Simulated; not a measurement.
Method: DFT PBE, scalar-relativistic, plane waves, PAW, and for the lanthanide a 4f-in-core norm-conserving potential. Several structures of Er₂AlAs₃ were relaxed, and the powder pattern of one of them was computed from 10° to 70° in 2θ (λ = 1.5406 Å; lines under 1 % are left out).

Cu Kα1 powder pattern (kinematic, no thermal factors).
2θ (°) (relative intensity): 11.92 (5), 22.88 (25), 25.87 (2), 33.38 (100), 40.18 (50), 42.06 (2), 43.34 (3), 46.74 (4), 47.33 (1), 49.09 (9), 53.20 (27), 54.81 (4), 60.58 (1), 63.30 (3), 65.23 (22), 68.71 (25)

Task: Which structure gives it?
A.

```
Er Al As
1.0
     3.98753    0.00000    0.00000
     0.00000    3.98753    0.00000
     0.00000    0.00000    8.09712
Er Al As
2 1 3
Direct
  0.00000 0.50000 0.68767
  0.50000 0.00000 0.31233
  0.00000 0.00000 0.00000
  0.50000 0.50000 0.00000
  0.00000 0.50000 0.32920
  0.50000 0.00000 0.67080
```

B.

```
Er Al As
1.0
     6.18898    0.00000    0.00000
    -3.09449    5.35982    0.00000
     0.00000    0.00000    4.38034
Er Al As
2 1 3
Direct
  0.33333 0.66667 0.50000
  0.66667 0.33333 0.50000
  0.00000 0.00000 0.50000
  0.00000 0.50000 0.00000
  0.50000 0.00000 0.00000
  0.50000 0.50000 0.00000
```

C.

```
Er Al As
1.0
     4.48499    0.00000    0.00000
    -2.24249    3.88411    0.00000
     0.00000    0.00000    7.41782
Er Al As
2 1 3
Direct
  0.33333 0.66667 0.26360
  0.33333 0.66667 0.73640
  0.66667 0.33333 0.00000
  0.66667 0.33333 0.50000
  0.00000 0.00000 0.00000
  0.00000 0.00000 0.50000
```

Result: C. Its strongest line, at 2θ = 33.38°, has d = λ/(2 sin θ) = 2.682 Å and is the (1 0 2) reflection of the conventional P-6m2 cell with a = 4.485 Å, c = 7.418 Å. The others have their strongest lines at 38.9° (A); 35.5° (B).

The cells needn't be stable.

The lanthanide is trivalent by construction, without f bands, f moments or other valences.
